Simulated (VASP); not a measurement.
The system is MgSe.

```
CELL_PARAMETERS angstrom
3.42987 0.00000 0.00000
0.00000 3.42987 0.00000
0.00000 0.00000 3.42987
ATOMIC_POSITIONS crystal
Mg 0.00000 0.00000 0.00000
Se 0.50000 0.50000 0.50000
```

The cell was built by a generator and needn't be a form met in nature.

Program: VASP 6.6.1. Alike in all runs: task single point; potentials or basis VASP PAW PBE potentials, release 64 (Mg, Se); no spin polarisation; cell as given; cutoff (eV) 520; smearing fermi-dirac 0.02 eV.

Question: Order these runs on this cell by their band gap on the k mesh, lowest first.
A. level HSE06; k mesh 4 × 4 × 4; exchange at q = 0 truncated; grid for exact exchange (PRECFOCK) Normal; screening parameter 0.2079 1/A; mesh quality coarse
B. level PBE; k mesh 6 × 6 × 6; mesh quality not flagged
C. level PBE-based screened hybrid; k mesh 4 × 4 × 4; exchange at q = 0 truncated; grid for exact exchange (PRECFOCK) Normal; screening parameter 0.1; share of exact exchange 0.3; mesh quality coarse

Answer: B (metal), A (0.45 eV), C (0.80 eV).

Caveats: some runs use coarse meshes.

A k mesh can miss the band edges.

Time and hardware: 3 timed runs behind this (inputs of 2 atoms) took 8.2 s to 2 min of wall time each, on one MPI rank of Intel Xeon 6975P-C (Granite Rapids). Of these: PBE single point, 8.2 s; HSE06 single point, 1.8 min. Launch command: `mpirun -np 1 vasp_std > vasp.out`. This isn't a like-for-like benchmark. The hosts were shared with other jobs.
